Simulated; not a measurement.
Computed with an electronic-structure code, DFT PBE, scalar-relativistic, plane waves, PAW. Cutoff 420 eV, Γ-centred meshes of about 0.25 Å⁻¹ or finer for metals and 0.3 Å⁻¹ for insulators (2π included), Gaussian smearing. Collinear spin where magnetic atoms keep a moment.

These are static total energies at zero pressure.

Two relaxed structures of MnAs:

A. (ferromagnetic moments up to 3.6 μB)

```
Mn As
1.0
     0.00000    2.58364    2.58364
     2.58364    0.00000    2.58364
     2.58364    2.58364    0.00000
Mn As
1 1
Direct
  0.00000 0.00000 0.00000
  0.50000 0.50000 0.50000
```

B. (ferromagnetic moments up to 2.3 μB)

```
Mn As
1.0
     3.32500    0.00000    0.00000
     0.00000    3.32500    0.00000
     0.00000    0.00000    5.21970
Mn As
2 2
Direct
  0.50000 0.00000 0.65998
  0.00000 0.50000 0.34002
  0.00000 0.50000 0.81530
  0.50000 0.00000 0.18470
```

Question: Which would you expect to be lower, and how large is the difference?

Answer: B is lower, by 39 meV/atom. A has the rock salt type, space group Fm-3m (No. 225), 17.2 Å³/atom and no gap on its mesh; B has space group P4/nmm (No. 129), 14.4 Å³/atom and no gap. Counting As atoms around Mn (those within 1.25 times the shortest such distance or 1.15 times the sum of covalent radii; a plus sign parts nearer from farther groups), A has Mn 6 and B has Mn 5+1. The denser one is the lower, and pressure would at first widen the difference. In A, Mn is surrounded by 6 As at 2.58 Å; As has 6 Mn at 2.58 Å. In B, Mn has 5 As at 2.48–2.49 Å, 1 As at 2.74 Å and 4 Mn at 2.88 Å; around As lie 5 Mn at 2.48–2.49 Å and 1 Mn at 2.74 Å. Both come from trial cells of a structure search, whose lowest cell (nickel arsenide type, P6_3/mmc, 15.9 Å³/atom) lies 111 meV/atom below the lower of the two. The part of the Crystallography Open Database at hand lists MnAs in space groups No. 62, 194; no cell shown has one of them.

The magnetic state reached may not be the lowest. Cells relaxed within their symmetry can be saddle points. Some candidate types were left out of the draw beforehand, so a known form may be missing.

Timing: 3 of the runs behind this (PBE cell relaxation; inputs of 2 to 4 atoms) took 24 to 54 s of wall time each, on one thread of AMD EPYC 9R45 (Zen 5). Launch command: `dft run input.yaml --threads 1 --pin off --max-ram 2560MiB --backend cpu --events-out ev --progress --plain --runs-dir out`. The hosts were shared, so the times are rough. The program was a development build.
